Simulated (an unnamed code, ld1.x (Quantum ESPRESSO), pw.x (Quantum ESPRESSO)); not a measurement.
## From atom to crystal: PAW potential for boron

* Element: B (Z = 5)
* Generator: ld1.x (Quantum ESPRESSO) 7.5
* Type: PAW
* Functional: PBEsol
* Relativity: scalar-relativistic
* Frozen core: [He]
* Valence charge: 3
* Reference configuration: 2s2 2p1
* Partial waves: 2s (bound): rcut 1.16, rcutus 1.34 bohr; 2s channel at 1.45 Ry: rcut 1.16, rcutus 1.34 bohr; 2p (bound): rcut 3.22, rcutus 4.34 bohr; 2p channel at 1.65 Ry: rcut 3.22, rcutus 4.34 bohr; 3d channel at 0.3 Ry: rcut 3.50, rcutus 4.34 bohr
* Local potential: all-electron potential smoothed inside 1.44 bohr (lloc = -1)
* Core correction: none
* Augmentation charge: PSQ, inside the norm-conserving radii

Atomic tests: cutoffs needed: 12 Ry and 21 Ry (the cutoffs (Ry, on a coarse ladder) from which the occupation-weighted sum of valence levels, in a spherical-Bessel basis at the reference potential, stays within 10 and 1 mRy of its value at 400 Ry); ghost test: no extra level below or beside the all-electron valence levels (s, p, d, f tested) (spherical-Bessel basis up to 400 Ry, 20 bohr box); largest excitation error: -8.3 meV (all-electron minus pseudo) for 2s1 2p0, out of 7 test configurations.

Crystal test: bcc B in pw.x 7.5, no spin, 18³ k-points, Fermi–Dirac smearing 0.01 Ry, cutoffs 40/320 Ry. The reference is all-electron LAPW (unnamed code) with the same functional, mesh and smearing; V0 and B0 come from Birch–Murnaghan fits to the pressures at five volumes. Errors are pseudo minus all-electron; Δ is the rms difference of the E(V) curves that follow from these fits, minima aligned, over ±6 % about the mean V0. Mesh and smearing are coarse, so the numbers serve the comparison and aren't converged zero-temperature values; the lattice is a test structure that the element need not adopt.

All-electron: a0 = 2.298 Å (V0 = 6.07 Å³/atom), B0 = 237.8 GPa.

Question: How far does the potential miss the all-electron equation of state?

Answer: converged, but broken (pressure over 100 GPa off). The pressure does not cross zero within the volumes sampled, so no fit is given. The largest radius (4.34 bohr) exceeds half the bond length (1.88 bohr), so the spheres overlap, which is one possible source of error among others. A pressure error of this size marks a broken potential; the numbers have no physical meaning.

```csv
V (Å³/atom),P all-electron (GPa),P pseudo (GPa)
5.793,12.35,153.23
5.946,5.20,136.67
6.098,-1.07,121.86
6.250,-6.52,108.56
6.403,-11.24,96.23
```

Question: At the middle volume, how do free energy and pressure move when the wave cutoff is lowered (ecutrho held at 320 Ry)?

Answer:

| cutoff (Ry) | shift of F (meV/atom) | shift of P (GPa) |
| --- | --- | --- |
| 18 | +35.0 | -2.27 |
| 24 | +7.8 | -0.43 |
| 32 | +2.1 | -0.13 |

Input at the middle volume:

```
&control
  calculation='scf', prefix='x', pseudo_dir='./', outdir='./tmp', tstress=.true., disk_io='none'
/
&system
  ibrav=0, nat=1, ntyp=1, ecutwfc=40, ecutrho=320, nbnd=8,
  occupations='smearing', smearing='fd', degauss=0.01
/
&electrons
  conv_thr=1e-09, mixing_beta=0.4, electron_maxstep=70
/
ATOMIC_SPECIES
B 1.0 B.UPF
CELL_PARAMETERS angstrom
  -1.15091295 1.15091295 1.15091295
  1.15091295 -1.15091295 1.15091295
  1.15091295 1.15091295 -1.15091295
ATOMIC_POSITIONS crystal
B 0.0000 0.0000 0.0000
K_POINTS automatic
18 18 18 0 0 0
```

```bash
pw.x < B.scf.in > B.scf.out
```

Lines of the output:

```
Message from routine setup:
     using ibrav=0 with symmetry is DISCOURAGED, use correct ibrav instead
     lattice parameter (alat)  =       3.7671  a.u.
     unit-cell volume          =      41.1513 (a.u.)^3
     number of electrons       =         3.00
     number of Kohn-Sham states=            8
     kinetic-energy cutoff     =      40.0000  Ry
     charge density cutoff     =     320.0000  Ry
     scf convergence threshold =      1.0E-09
     Exchange-correlation= SLA  PW   PSX  PSC
     number of k points=   195  Fermi-Dirac smearing, width (Ry)=  0.0100
     iteration #  1     ecut=    40.00 Ry     beta= 0.40
     total energy              =     -10.82967051 Ry
     estimated scf accuracy    <       0.00225614 Ry
     iteration #  2     ecut=    40.00 Ry     beta= 0.40
     total energy              =     -10.82675374 Ry
     estimated scf accuracy    <       0.00082289 Ry
     iteration #  3     ecut=    40.00 Ry     beta= 0.40
     total energy              =     -10.82693968 Ry
     estimated scf accuracy    <       0.00000031 Ry
     iteration #  4     ecut=    40.00 Ry     beta= 0.40
     c_bands:  1 eigenvalues not converged
     total energy              =     -10.82694715 Ry
     estimated scf accuracy    <       0.00000010 Ry
     iteration #  5     ecut=    40.00 Ry     beta= 0.40
     total energy              =     -10.82694715 Ry
     estimated scf accuracy    <          4.6E-09 Ry
     iteration #  6     ecut=    40.00 Ry     beta= 0.40
     total energy              =     -10.82694716 Ry
     estimated scf accuracy    <          1.3E-09 Ry
     iteration #  7     ecut=    40.00 Ry     beta= 0.40
     the Fermi energy is    15.1205 ev
!    total energy              =     -10.82694716 Ry
     estimated scf accuracy    <          1.2E-10 Ry
     smearing contrib. (-TS)   =      -0.00104795 Ry
     The total energy is F=E-TS. E is the sum of the following terms:
     one-electron contribution =       4.51098266 Ry
     hartree contribution      =       0.00562159 Ry
     xc contribution           =      -2.16071434 Ry
     ewald contribution        =      -7.52975916 Ry
     one-center paw contrib.   =      -5.65202996 Ry
     convergence has been achieved in   7 iterations
          total   stress  (Ry/bohr**3)                   (kbar)     P=     1218.61
     Message from routine punch:
     Nothing written, as per user request (disk_io='none')
```

The run at the middle volume (195 k-points, 7 iterations) took about 7.6 s on one core of a shared host (Intel(R) Xeon(R) Processor @ 2.60GHz, 24 threads, 32 GiB, load 11).
